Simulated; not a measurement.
The calculation used DFT PBE, scalar-relativistic, plane waves, PAW. Settings: cutoff 420 eV, Γ-centred meshes spaced at most about 0.3 Å⁻¹, and about 0.25 Å⁻¹ or finer for metals (2π included), Gaussian smearing. No spin polarisation in the final relaxations.

These are static total energies at zero pressure.

Compare these two cells of Si2F3, each relaxed at this level.

1.

```
CELL_PARAMETERS angstrom
3.64489 0.00000 0.00000
-1.82245 3.15657 0.00000
0.00000 0.00000 6.96508
ATOMIC_POSITIONS crystal
Si 0.66667 0.33333 0.80611
Si 0.33333 0.66667 0.19389
F 0.66667 0.33333 0.30304
F 0.33333 0.66667 0.69696
F 0.00000 0.00000 0.00000
```

2.

```
CELL_PARAMETERS angstrom
2.50535 -1.32298 0.00000
2.50535 1.32298 0.00000
-1.21392 0.00000 10.00389
ATOMIC_POSITIONS crystal
Si 0.45343 0.45343 0.30786
Si 0.54657 0.54657 0.69214
F 0.00000 0.00000 0.50000
F 0.08168 0.08168 0.83699
F 0.91832 0.91832 0.16301
```

Question: Which is lower in energy, and by how much?

Answer: Cell 2 is lower, by 273 meV/atom. Cell 1 has space group P-3m1 (No. 164), 16.0 Å³/atom and no gap on its mesh; cell 2 has space group C2/m (No. 12), 13.3 Å³/atom and no gap. Counting F atoms around Si (those within 1.25 times the shortest such distance or 1.15 times the sum of covalent radii, 1.27 where that leaves under three; a plus sign parts nearer from farther groups; the shortest distance is added where it exceeds 1.18 times the sum of covalent radii), cell 1 has Si 3+3 from 2.2 Å and cell 2 has Si 2+2. In cell 1, Si has 3 F at 2.24 Å and 3 F at 2.50 Å; F on a site of symmetry 3m is surrounded by 3 Si at 2.24 Å and 3 F at 2.98 Å; F on a site of symmetry -3m is surrounded by 6 Si at 2.50 Å and 6 F at 2.98 Å (long against covalent radii, as for large ions). In cell 2, Si is surrounded by 2 F at 1.96 Å and 2 F at 2.33 Å; F on a site of symmetry 2/m has 4 Si at 2.33 Å and 2 F at 2.65 Å; around F on a site of symmetry m lie 2 Si at 1.96 Å. Both come from invented guesses. A third cell relaxed alike, in P6/mmm, lies 8 meV/atom below the lower of the two.

No dispersion correction is applied, so the spacing and binding between layers, chains or molecules are poorly described (P-3m1, C2/m), and this can change margins and order among such cells. In P-3m1, C2/m an odd number of electrons in the primitive cell allows no gap without spin; a larger cell or a magnetic state could open one. Cells relaxed within their symmetry can be saddle points.

Cost: 3 of the runs behind this (PBE cell relaxation; inputs of 5 atoms) took 92 s to 8.6 min of wall time each, on one thread of Intel Xeon at 2.5 GHz (Skylake/Cascade Lake). Launch command: `dft run input.yaml --threads 1 --pin off --max-ram 2560MiB --backend cpu --events-out ev --progress --plain --runs-dir out`. The hosts were shared, so the times are rough. The program was a development build.
